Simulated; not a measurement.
# LaS (rocksalt): zero-pressure volume and bulk modulus with BLYP

An exercise on one series of results from a longer session: the logs are not shown, and one member is left open.

Program: an electronic-structure code. Level of theory: DFT BLYP, scalar-relativistic, plane waves, PAW. These are calculated values, not measurements.

1 further run of the same task is left out (it didn't finish).

## The system as given

Symmetry: Fm-3m, No. 225, cubic system. The conventional cell has a = 5.842 Å, b = 5.842 Å, c = 5.842 Å, α = 90.00°, β = 90.00°, γ = 90.00°. Around La (site symmetry m-3m) lie 6 S at 2.92 Å. S (site symmetry m-3m) is surrounded by 6 La at 2.92 Å.

Coordinates:

```cif
data_structure
_symmetry_space_group_name_H-M 'Fm-3m'
_symmetry_Int_Tables_number 225
_cell_length_a 5.8420
_cell_length_b 5.8420
_cell_length_c 5.8420
_cell_angle_alpha 90.000
_cell_angle_beta 90.000
_cell_angle_gamma 90.000
_cell_volume 199.38
loop_
_atom_site_label
_atom_site_type_symbol
_atom_site_symmetry_multiplicity
_atom_site_Wyckoff_symbol
_atom_site_fract_x
_atom_site_fract_y
_atom_site_fract_z
_atom_site_occupancy
La1 La 4 b 0.50000 0.00000 0.00000 1
S1 S 4 a 0.00000 0.00000 0.00000 1
```

An earlier run on this cell at PBE gave 1.78 GPa at 24.923 Å³/atom (8×8×8 mesh), a metal on this mesh.

Set-up of the first run:

Input file input.yaml:

```yaml
crystal:
  lattice:
    - [0.0, 2.9210009391, 2.9210009391]
    - [2.9210009391, 0.0, 2.9210009391]
    - [2.9210009391, 2.9210009391, 0.0]
  atoms:
    - { symbol: La, position: [0.5, 0.5, 0.5] }
    - { symbol: S, position: [0.0, 0.0, 0.0] }
basis:
  ecutwfc: 420
  ecutrho_ratio: 4
kpoints:
  mp_grid: { grid: [8, 8, 8] }
hamiltonian:
  xc: blyp
scf:
  occupations: { method: gaussian, width: 0.05 }
output:
  forces: true
  stress: true
  eigenvalues: true
```

Command:

```
dft run input.yaml --threads 4 --pin off --max-ram 6144MiB --backend cpu --events-out ev --progress --plain --runs-dir out
```

Steps of the session up to this table: At the given cell; Stepping to 25.980 Å³/atom; Stepping to 26.902 Å³/atom; Volume × 0.98 of the new zero; Volume × 1.02 of the new zero; Volume × 0.96 of the new zero; Volume × 1.04 of the new zero.

One of the session's tables, all rows but one given; the rest of the session is left out.

| volume (Å³/atom) | energy (meV/atom) | pressure (GPa) |
| --- | --- | --- |
| 25.826 | 10.06 | 3.13 |
| 26.364 | ? | ? |
| 26.902 | 0.00 | -0.01 |
| 27.440 | 2.32 | -1.34 |
| 27.978 | 8.85 | -2.53 |

**Question.** Estimate the row for volume (Å³/atom) = 26.364.

Worked estimate for «energy (meV/atom)». A straight line through the neighbours (25.826, 10.06) and (26.902, 0.00) gives 10.06 + (0.00 − 10.06) × (26.364 − 25.826) / (26.902 − 25.826) = 5.03; a parabola fitted to 3 rows on both sides gives 2.58.

As computed: energy (meV/atom): 2.39; pressure (GPa): 1.47. In «energy (meV/atom)» the line misses by +2.64 and the parabola by +0.19.

volume (Å³/atom), energy (meV/atom) and a bar:
```
    25.83       10.1 ##############################
    26.36        2.4 #######
    26.90        0.0 
    27.44        2.3 #######
    27.98        8.9 ##########################
```

Wall times with 2 atoms in the input, where recorded: BLYP single point (7 runs), 0.48 to 0.98 s each; PBE single point, 0.87 s. They ran on 4 threads of Arm Neoverse V2. Each time covers all that its run computed. The hosts were shared, so the times are rough. The program was a development build.
